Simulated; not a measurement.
input.yaml

```yaml
crystal:
  lattice:
    - [0.0, 1.9966927595, 1.9966927595]
    - [1.9966927595, 0.0, 1.9966927595]
    - [1.9966927595, 1.9966927595, 0.0]
  atoms:
    - { symbol: Al, position: [0.0, 0.0, 0.0] }
hamiltonian:
  xc: r2scan
  pseudopotentials:
    kind: paw
    paw:
      Al: "pseudopotentials/Al.paw"
basis:
  ecutwfc: 500
  fft_grid_basis: typed
kpoints:
  mp_grid: { grid: [14, 14, 14], shift: [0, 0, 0] }
magnetization:
  spin_polarized: false
scf:
  occupations: { method: fermi_dirac, width: 0.03 }
  lower_state_search: "off"
output:
  stress: true
```

Output

```
Engine: dft, aarch64-unknown-linux-gnu
Pseudopotentials: kind: paw
Pseudopotential: Al, paw, valence charge 3, recommended cutoff 500 eV (meta_gga) 
Functional definition: r2SCAN
  parameter k0 = 0.174
  parameter k1 = 0.065
  parameter a1 = 4.9479
  exchange = r2scan_x(k0 = k0, k1 = k1, a1 = a1)
  correlation = r2scan_c
Crystal: 1 atoms, lattice volume = 15.921 Å³
Basis set: ecut = 500 eV, 411 PW (Γ), exchange–correlation on 96×96×96 points (64 copies of the dense FFT grid, shifted against one another)
Bands: 6, of which v1, the nominal top of the filled ones, is band 2 counted from 1 (1 counted from 0)
Symmetry: 48 space group operations
Space group: Fm-3m (ITA 225), of the structure as read, at distance tolerance 2.5e-5 Å
k-points: 104 of 2744
Non-local potential: Al, projectors of the file, l = 0: 2, l = 1: 2, l = 2: 1
PAW form: soft (Blöchl's): semilocal exchange-correlation on the pseudo side does not see the compensation charge
PAW frozen core: Al, regenerated for the run's functional (the file was generated under x = pbe(κ = 0.804, μ = 0.2195149727645171), c = pbe(β = 0.06672455060314922))
PAW one-centre angular grid: Al, 302 points (default); XC on 160 Gauss nodes
Initial density: superposition of atomic densities (neutral atoms: chi_scale 0, normalization atom), corrected by the library's trained network
Initial wavefunctions: pseudopotential atomic-orbital guess
Functional: x = r2scan, c = r2scan; τ floored in thin density (d = 2e-4 eV/Å³)
SCF iter   1: F=-540.405734 eV  HF=-540.398414 eV  |F-HF|=7.32e-3  |Δ(HF+E_count)|=         —  Δρ=3.56e-3  dr2=2.25e-3  dr2_τ=4.98e-3  ethr=1.77e-3  ⟨swp⟩=5.0  Hψ=5634  notcnv=0
SCF iter   2: F=-540.406313 eV  HF=-540.406407 eV  |F-HF|=9.38e-5  |Δ(HF+E_count)|=   7.99e-3  Δρ=2.45e-3  dr2=1.05e-3  dr2_τ=2.79e-6  ethr=7.50e-5  ⟨swp⟩=2.1  Hψ=2045  notcnv=0  defer=46
SCF iter   3: F=-540.406319 eV  HF=-540.406343 eV  |F-HF|=2.38e-5  |Δ(HF+E_count)|=   6.38e-5  Δρ=1.25e-3  dr2=2.63e-4  dr2_τ=6.90e-7  ethr=3.52e-5  ⟨swp⟩=2.0  Hψ=888  notcnv=0  defer=46
SCF iter   4: F=-540.406321 eV  HF=-540.406323 eV  |F-HF|=1.33e-6  |Δ(HF+E_count)|=   2.02e-5  Δρ=4.25e-4  dr2=2.96e-5  dr2_τ=3.61e-8  ethr=8.78e-6  ⟨swp⟩=1.0  Hψ=578  notcnv=0  defer=46
SCF iter   5: F=-540.406321 eV  HF=-540.406321 eV  |F-HF|=7.79e-9  |Δ(HF+E_count)|=   1.10e-6  Δρ=8.28e-5  dr2=1.10e-6  dr2_τ=1.23e-9  ethr=9.86e-7  ⟨swp⟩=1.0  Hψ=578  notcnv=0  defer=46
SCF iter   6: F=-540.406321 eV  HF=-540.406321 eV  |F-HF|=7.94e-10  |Δ(HF+E_count)|=   2.36e-8  Δρ=1.02e-5  dr2=1.69e-8  dr2_τ=2.18e-11  ethr=3.33e-9  ⟨swp⟩=2.8  Hψ=1746  notcnv=0
SCF 1 converged in 6 iterations: F = -540.406321 eV  dr2 = 1.69e-8
SCF converged after 6 iterations
Free energy (F): -540.406321 eV
Harris-Foulkes:  -540.406321 eV  (|F-HF|=7.94e-10)
Internal energy: -540.404954 eV  (E = F + TS)
E sigma→0 (E₀):  -540.405638 eV
Entropy (-TS):   -0.001367 eV (-1.367 meV/atom)
Fermi energy:    8.346325 eV
--- Per-component energies (eV) ---
  E_band       = 10.603825
  E_kinetic    = 23.545458
  E_local      = 10.838119  (includes V_loc(G=0)·N_el)
  E_nonlocal   = 9.568054
  E_hartree    = 0.125516
  E_xc         = -36.913725
  E_vxc        = -31.416750  (∫ρ·V_xc dr)
  E_paw        = -473.112306  (= ΣΔE_a)
  E_vpaw       = -3.407150  (= ΣTr[D̂ρ^β])
  E_aug_tail   = -0.000001  (compensation charges beyond the density's cutoff)
  E_vtau       = 1.225068  (kinetic-family band-sum trace: ∫τ·v_τ [+ j·A + Jᵃ·Aᵃ] dr)
  E_ewald      = -74.395960
  E_core_change = -0.060108  (= ΣΔE_core)
  E_smearing   = -0.001367  (= −TS)
  E_closure    = 0.000000  (closes the sum)
  Σ components = -540.406321   (vs F -540.406321, Δ=0.00e0)
--- Stress (GPa, compression-positive) ---
       -0.382694       0.000000       0.000000
       -0.000000      -0.382694      -0.000000
        0.000000      -0.000000      -0.382694
  P = ⅓ Tr σ = -0.3827 GPa (-3.827 kbar)
```

Command:

```sh
dft run input.yaml --threads 2 --pin off --max-ram 5120MiB --backend cpu --events-out ev --progress --plain --runs-dir out
```

On 2 threads of Arm Neoverse V2 (shared host) this took about 0.88 s of wall time and 1.6 s of CPU time, with 0.31 GiB at the peak.
